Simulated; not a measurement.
Cu Kα1 powder pattern (kinematic, no thermal factors).
2θ (°) (relative intensity): 31.46 (100), 35.02 (4), 36.83 (97), 49.20 (29), 51.73 (7), 52.29 (31), 63.01 (28), 64.50 (2), 65.67 (15), 66.35 (16), 73.99 (2), 76.65 (1), 77.28 (2), 77.74 (18), 78.37 (10), 85.63 (10), 86.87 (12), 88.20 (2), 88.82 (1)

The pattern is computed from a structure relaxed with the program, DFT PBE, scalar-relativistic, plane waves, PAW. No spin polarisation. Its elements are O, Zr.

Problem. Give the structure.

Solution. Zr₂O.
Space group R-3m:H (No. 166). a = 4.877 Å, b = 4.877 Å, c = 7.681 Å, α = 90.00°, β = 90.00°, γ = 120.00°
```json
{"atom": "Zr", "site": "6c", "symmetry": "3m", "x": "0.3333", "y": "0.6667", "z": "0.4301"}
{"atom": "O", "site": "3b", "symmetry": "-3m", "x": "0.3333", "y": "0.6667", "z": "0.1667"}
```

A pattern alone doesn't exclude other cells with like lines; this is the one computed.

Another cell of Zr2O relaxed alike, in P4/mmm, lies 0.67 eV/atom lower, so this cell isn't the stable form at this level.

The structure comes from a generated guess; another structure or a mixture of phases may lie lower.

Wall time of the runs with 3 atoms in the input, where recorded: PBE cell relaxation (2 runs), 37 to 44 s each; PBE single point, 46 s. They ran on one thread of Intel Xeon Platinum 8488C (Sapphire Rapids). The times give a sense of scale, and aren't a controlled comparison. The hosts were shared, so the times are rough. The program was a development build.
